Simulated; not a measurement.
A relaxed cell of Ga2AsP is given with its symmetry left out. The cell was found from a structure generator's guess, not taken from experiment.

Level of theory: DFT PBE, scalar-relativistic, plane waves, PAW. Cutoff 420 eV, Γ-centred mesh, Gaussian smearing, no spin polarisation.

```xyz
4
Lattice="3.9632 0.0000 0.0000 -1.9816 3.4322 0.0000 0.0000 0.0000 6.5343" Properties=species:S:1:pos:R:3 pbc="T T T"
Ga    0.0000    2.2881    6.4838
Ga    1.9816    1.1441    3.3190
P     1.9816    1.1441    5.7141
As    0.0000    2.2881    2.4393
```

Energies over the elements count from the elements' standard structures at the same level, with no fitted energy shifts. The references include black phosphorus.

Question: Find its symmetry and describe it.

Answer: P3m1 (No. 156), with P and As ordered on wurtzite sites. Conventional cell: a = 3.963 Å, c = 6.534 Å. Ga on its first site is surrounded by 3 P at 2.41 Å and 1 As at 2.49 Å; Ga on its second site has 1 P at 2.40 Å and 3 As at 2.45 Å; around P lie 4 Ga at 2.40–2.41 Å; As has 4 Ga at 2.45–2.49 Å.

Question: What is its formation energy per atom?

Answer: −0.371 eV/atom. Whether it is stable depends on the other phases of the system, which aren't compared here.

Question: Is it a metal?

Answer: No, the gap on the 12×12×4 mesh is 0.71 eV.

The last run used a 12×12×4 mesh (in the run's order of axes) for its 4-atom cell and Gaussian smearing of 0.02 eV. Kohn–Sham gaps at this level usually fall short of measured ones. The reference forms of As and P are held partly by dispersion forces, which this level lacks. A structure relaxed within its symmetry needn't be a true minimum.

Wall-clock times with 4 atoms in the input, where recorded: PBE single point, 6.2 s; PBE cell relaxation (2 runs), 29 to 57 s each. They ran on one thread of AMD EPYC 7R43 (Zen 3). Launch command: `dft run input.yaml --threads 1 --pin off --max-ram 2560MiB --backend cpu --events-out ev --progress --plain --runs-dir out`. This isn't a like-for-like benchmark. The hosts were shared, and the program was a development build.
